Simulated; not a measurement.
All numbers below come from DFT PBE, scalar-relativistic, plane waves, PAW. All cells share a 420 eV cutoff and Γ-centred k meshes spaced about 0.3 Å⁻¹ or finer (0.25 for metals, 2π included). No spin polarisation in the final relaxations.

Temperature and zero-point effects are left out. All come from trial cells, and lower structures may exist.

Task: Order these relaxed structures of Al₅Ga by energy, lowest first, with the energy over the lowest of them.
A.

Space group C2/m (No. 12). a = 5.069 Å, b = 8.530 Å, c = 4.951 Å, α = 90.00°, β = 110.16°, γ = 90.00°
```
atom  site  symmetry       x       y       z
  Al    2c       2/m  0.0000  0.0000  0.5000
  Al    4h         2  0.5000  0.8320  0.5000
  Al    4g         2  0.5000  0.3336  0.0000
  Ga    2b       2/m  0.5000  0.0000  0.0000
```

B.

Space group P-3m1 (No. 164). a = 2.881 Å, b = 2.881 Å, c = 14.008 Å, α = 90.00°, β = 90.00°, γ = 120.00°
```tsv
atom	site	symmetry	x	y	z
Al	2d	3m.	0.6667	0.3333	0.8310
Al	2d	3m.	0.3333	0.6667	0.6660
Al	1b	-3m.	0.0000	0.0000	0.5000
Ga	1a	-3m.	0.0000	0.0000	0.0000
```

C.

Space group P-62m (No. 189). a = 4.941 Å, b = 4.941 Å, c = 4.812 Å, α = 90.00°, β = 90.00°, γ = 120.00°
```tsv
atom	site	symmetry	x	y	z
Al	3g	m2m	0.0000	0.3363	0.5000
Al	2c	-6..	0.3333	0.6667	0.0000
Ga	1a	-62m	0.0000	0.0000	0.0000
```

Result: B (0 meV/atom), A (14 meV/atom), C (38 meV/atom). Forms: B Al and Ga ordered on fcc sites, P-3m1; A Al and Ga ordered on fcc sites, C2/m; C Al and Ga ordered on hcp sites, P-62m. Counting all near atoms (those within 1.25 times the shortest distance at each site): B has Al 12, Ga 12; A has Al 12, Ga 12; C has Al 12, Ga 12.

For metals, differences of a few meV/atom aren't resolved. With atoms moved at random, P-3m1 came back. Without a clear test, and held by symmetry: C2/m and P-62m. Some structure types and database cells were kept out of the candidates from the start, so a known form may be missing.

Time and hardware: 6 of the runs behind this (inputs of 6 atoms; 1 unconverged or failed) lasted 6.5 s to 2.8 min of wall time each (median 66 s), on one thread of Arm Neoverse V2. Launch command: `dft run input.yaml --threads 1 --pin off --max-ram 2560MiB --backend cpu --events-out ev --progress --plain --runs-dir out`. The hosts were shared, so the times are rough. The program was a development build.
